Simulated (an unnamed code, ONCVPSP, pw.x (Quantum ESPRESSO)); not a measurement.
boron: does the ONCV potential hold in the solid?

```json
{"Element": "B (Z = 5)", "Generator": "ONCVPSP 4.0.1.1 (patched build)", "Type": "optimised norm-conserving Vanderbilt (ONCV)", "Functional": "PBE", "Relativity": "scalar-relativistic", "Frozen core": "[He]", "Valence charge": "3", "Reference configuration": "2s1.5 2p1.5", "Partial waves": "2s: rc 1.30 bohr, ncon 4, nbas 7, qcut 5.5 1/bohr, 1 projector; 2p: rc 1.98 bohr, ncon 3, nbas 7, qcut 6.2 1/bohr, 1 projector; d scattering state at 0.22 Ha: rc 2.35 bohr, ncon 3, nbas 7, qcut 4.3 1/bohr, 2 projectors, debl 1.6 Ha", "Local potential": "polynomial inside 1.05 bohr (lpopt 1, dvloc0 0 Ha)", "Core correction": "Teter function, fcfact 5.25, rcfact 1.15"}
```

Crystal test: sc B in pw.x 7.5, no spin, 17³ k-points, Fermi–Dirac smearing 0.01 Ry, cutoffs 50/200 Ry. The reference is all-electron LAPW (unnamed code) with the same functional, mesh and smearing; V0 and B0 come from Birch–Murnaghan fits to the pressures at five volumes. Errors are pseudo minus all-electron; Δ is the rms difference of the E(V) curves that follow from these fits, minima aligned, over ±6 % about the mean V0. Mesh and smearing are coarse, so the numbers serve the comparison and aren't converged zero-temperature values; the lattice is a test structure that the element need not adopt.

All-electron: a0 = 1.886 Å (V0 = 6.71 Å³/atom), B0 = 233.9 GPa.

Q: How far does the potential miss the all-electron equation of state?

A: mean pressure error (GPa): -2.86; a0 (Å): 1.878; a0 error (%): -0.42; B0 error (%): -1.5; Δ (meV/atom): 4.3. The largest radius (2.35 bohr) exceeds half the bond length (1.78 bohr), so the spheres overlap, which is one possible source of error among others.

```tsv
V (Å³/atom)	P all-electron (GPa)	P pseudo (GPa)
6.385	12.58	8.99
6.553	5.67	2.50
6.721	-0.49	-3.31
6.889	-5.97	-8.46
7.057	-10.85	-13.05
```

Q: At the middle volume, how do free energy and pressure move when the wave cutoff is lowered (ecutrho kept at four times it)?

A:

```csv
cutoff (Ry),shift of F (meV/atom),shift of P (GPa)
22,+136.9,-12.58
30,+8.5,-1.39
40,+0.6,+0.11
```

The run at the middle volume (165 k-points, 6 iterations) took about 6.1 s on one core of a shared host (Neoverse-N1, 64 threads, 124 GiB, load 54).
